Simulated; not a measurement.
# RaCl2 (CdI2 type): response to moved atoms and strain

Aim: move atoms of RaCl2 (CdI2 type) or strain its cell, and read the forces, the stress and the rise in energy. This structure was made by substitution into a known type, so it needn't be the compound's stable form.

Computed with an electronic-structure code (DFT PBEsol, scalar-relativistic, plane waves, PAW, unless a step's input says otherwise).

4 further runs of the same task are left out: 4 set aside as unsound or not needed.

### 1 The starting structure

Symmetry: P-3m1, No. 164, trigonal system. Conventional cell: a = 4.894 Å, b = 4.894 Å, c = 7.489 Å, α = 90.00°, β = 90.00°, γ = 120.00°. Around Ra (site symmetry -3m) lie 6 Cl at 3.13 Å. Cl (site symmetry 3m) is surrounded by 3 Ra at 3.13 Å.

Structure file:

```
CELL_PARAMETERS angstrom
4.89430 0.00000 0.00000
-2.44715 4.23859 0.00000
0.00000 0.00000 7.48934
ATOMIC_POSITIONS crystal
Ra 0.00000 0.00000 0.00000
Cl 0.33333 0.66667 0.18017
Cl 0.66667 0.33333 0.81983
```

An earlier run at PBEsol left this cell at 51.789 Å³/atom and -0.05 GPa (6×6×4 mesh).

The changes: atom 1 (Ra) moved 0.02 Å along x; strain e3 = +0.03, atoms carried along.

### 2 Atom 1 (Ra) moved 0.02 Å along x

Input file input.yaml:

```yaml
crystal:
  lattice:
    - [4.8943047751, 0.0, 0.0]
    - [-2.4471523876, 4.2385922691, 0.0]
    - [0.0, 0.0, 7.4893398791]
  atoms:
    - { symbol: Ra, position: [0.0040863822, 0.0, 0.0] }
    - { symbol: Cl, position: [0.3333333333, 0.6666666667, 0.1801650974] }
    - { symbol: Cl, position: [0.6666666667, 0.3333333333, 0.8198349026] }
basis:
  ecutwfc: 600
  ecutrho_ratio: 5
kpoints:
  mp_grid: { grid: [6, 6, 4] }
hamiltonian:
  xc: pbesol
scf:
  occupations: { method: gaussian, width: 0.05 }
output:
  forces: true
  stress: true
  eigenvalues: true
```

Standard output, cut to the lines that bear on the results:

```text
Warning: RAYON_NUM_THREADS=4 ignored (pool sized by the plan → 4); use --threads N
[...]
Pseudopotentials: kind: paw
Pseudopotential: Ra, paw, valence charge 20, recommended cutoff 540 eV (normal), Ra.paw
Pseudopotential: Cl, paw, valence charge 7, recommended cutoff 420 eV (normal), Cl.paw
Functional definition: PBEsol
[...]
Crystal: 3 atoms, lattice volume = 155.366 Å³
Basis set: ecut = 600 eV, 5153 PW (Γ), exchange–correlation on 90×90×144 points (8 copies of the dense FFT grid, shifted against one another)
Bands: 21, of which v1, the nominal top of the filled ones, is band 17 counted from 1 (16 counted from 0)
Symmetry: 2 space group operations
Space group: C2 (ITA 5), of the structure as read, at distance tolerance 5.4e-5 Å
k-points: 47 of 144 (time reversal used)
[...]
SCF iter   1: F=—  HF=-17317.515116 eV  |F-HF|=—  |Δ(HF+E_count)|=         —  Δρ=4.74e-2  dr2=9.27e0  ethr=3.10e-3  ⟨swp⟩=12.2  Hψ=7396  notcnv=0
[...]
SCF iter   9: F=-17314.110831 eV  HF=-17314.110831 eV  |F-HF|=1.07e-9  |Δ(HF+E_count)|=   2.97e-7  Δρ=2.03e-6  dr2=5.83e-9  ethr=2.94e-10  ⟨swp⟩=10.7  Hψ=6754  notcnv=0
[...]
SCF converged after 9 iterations
Free energy (F): -17314.110831 eV
[...]
E sigma→0 (E₀):  -17314.110831 eV
Fermi energy:    2.378571 eV
[...]
--- Forces (eV/Å), atoms counted from 1 ---
  atom   1  Ra    -0.06806648    -0.00000000     0.00000000
  atom   2  Cl     0.03403561    -0.00091543    -0.00591916
  atom   3  Cl     0.03403561     0.00091543     0.00591916
[...]
--- Stress (GPa, compression-positive) ---
       -0.052144       0.000000       0.000000
        0.000000      -0.055198      -0.002553
        0.000000      -0.002553      -0.036798
  P = ⅓ Tr σ = -0.0480 GPa (-0.480 kbar)
--- Band table (eV; the first three rows and the last of 47) ---
  k-point 0: bands = ["-60.6930", "-60.6821", "-60.6821", "-60.6544", "-60.6544", "-26.7588", "-12.3721", "-12.3609", "-8.4797", "-8.4796", "-8.3066", "-1.2318", "-1.2317", "-1.1110", "-0.2556", "-0.2554", "-0.2526", "4.9340", "6.6413", "6.6417", "7.7380"]
[...]
```

It took 6.5 s on 4 threads of an x86-64 CPU, shared host; peak memory 0.88 GiB.

In short: volume 51.789 Å³/atom, pressure -0.05 GPa, gap on the mesh 5.11 eV.

Forces on the atoms, as numbers:

```tsv
atom	x (eV/Å)	y (eV/Å)	z (eV/Å)
Ra1	-0.068	0.000	0.000
Cl2	0.034	-0.001	-0.006
Cl3	0.034	0.001	0.006
```

### 3 Strain e3 = +0.03, atoms carried along

Edit input.yaml of step 2 so:

```diff
@@ -4,5 +4,5 @@
     - [-2.4471523876, 4.2385922691, 0.0]
-    - [0.0, 0.0, 7.4893398791]
+    - [0.0, 0.0, 7.7140200755]
   atoms:
-    - { symbol: Ra, position: [0.0040863822, 0.0, 0.0] }
+    - { symbol: Ra, position: [0.0, 0.0, 0.0] }
     - { symbol: Cl, position: [0.3333333333, 0.6666666667, 0.1801650974] }
```

Standard output, cut to the lines that bear on the results:

```text
Warning: RAYON_NUM_THREADS=4 ignored (pool sized by the plan → 4); use --threads N
[...]
[... 4 set-up lines as earlier in the session ...]
[...]
Crystal: 3 atoms, lattice volume = 160.027 Å³
Basis set: ecut = 600 eV, 5299 PW (Γ), exchange–correlation on 90×90×144 points (8 copies of the dense FFT grid, shifted against one another)
Bands: 21, of which v1, the nominal top of the filled ones, is band 17 counted from 1 (16 counted from 0)
Symmetry: 12 space group operations
Space group: P-3m1 (ITA 164), of the structure as read, at distance tolerance 5.4e-5 Å
k-points: 24 of 144
[...]
SCF iter   1: F=—  HF=-17317.546070 eV  |F-HF|=—  |Δ(HF+E_count)|=         —  Δρ=4.71e-2  dr2=9.52e0  ethr=3.10e-3  ⟨swp⟩=11.9  Hψ=3750  notcnv=0
[...]
SCF iter   9: F=-17314.106640 eV  HF=-17314.106640 eV  |F-HF|=1.53e-10  |Δ(HF+E_count)|=   2.21e-7  Δρ=1.95e-6  dr2=6.05e-9  ethr=2.94e-10  ⟨swp⟩=10.2  Hψ=3401  notcnv=0
[...]
SCF converged after 9 iterations
Free energy (F): -17314.106640 eV
[...]
E sigma→0 (E₀):  -17314.106640 eV
Fermi energy:    2.161857 eV
[...]
--- Forces (eV/Å), atoms counted from 1 ---
  atom   1  Ra     0.00000000    -0.00000000     0.00000000
  atom   2  Cl    -0.00000000     0.00000000    -0.09945359
  atom   3  Cl     0.00000000    -0.00000000     0.09945359
[...]
--- Stress (GPa, compression-positive) ---
       -0.366305      -0.000000      -0.000000
       -0.000000      -0.366305       0.000000
        0.000000       0.000000      -0.295776
  P = ⅓ Tr σ = -0.3428 GPa (-3.428 kbar)
--- Band table (eV; the first three rows and the last of 24) ---
  k-point 0: bands = ["-60.9747", "-60.9645", "-60.9645", "-60.9392", "-60.9392", "-27.0331", "-12.5667", "-12.5613", "-8.7353", "-8.7353", "-8.5704", "-1.3898", "-1.3898", "-1.3083", "-0.4859", "-0.4859", "-0.4713", "4.7222", "6.3984", "6.3984", "7.3753"]
[...]
```

It took 2.8 s on 4 threads of an x86-64 CPU, shared host; peak memory 0.89 GiB.

Read off: volume 53.342 Å³/atom, pressure -0.34 GPa, mesh gap 5.12 eV.

Forces on the atoms, as numbers:

```tsv
atom	x (eV/Å)	y (eV/Å)	z (eV/Å)
Cl2	0.000	0.000	-0.099
Cl3	0.000	0.000	0.099
```

### 4 Results

| change | change of free energy (meV/atom) | largest force (eV/Å) | largest change of stress (GPa) |
| --- | --- | --- | --- |
| atom 1 (Ra) moved 0.02 Å along x | 0.23 | 0.068 | 0.01 |
| strain e3 = +0.03, atoms carried along | 1.62 | 0.099 | 0.31 |

Moving atom 1 by 0.02 Å meets a restoring force of 0.068 eV/Å along the move, a force constant of about 3.4 eV/Å². The strain e3 = +0.03 changes that stress component by -0.26 GPa (compression positive), a ratio of 9 GPa; that is a secant over a finite strain with the atoms carried along, not the elastic constant. The largest change, -0.31 GPa, is in component xx. No change lowers the energy by more than 0.5 meV/atom; other distortions weren't tried. Spin–orbit coupling is left out, though the cell holds Ra; in elements this heavy it can shift levels and gaps by tenths of an eV. No dispersion term is included, so distances between weakly bound layers or units are the least certain numbers.

These are semilocal Kohn-Sham gaps, which aren't the measured quantity. Such gaps usually fall short of the measured ones.
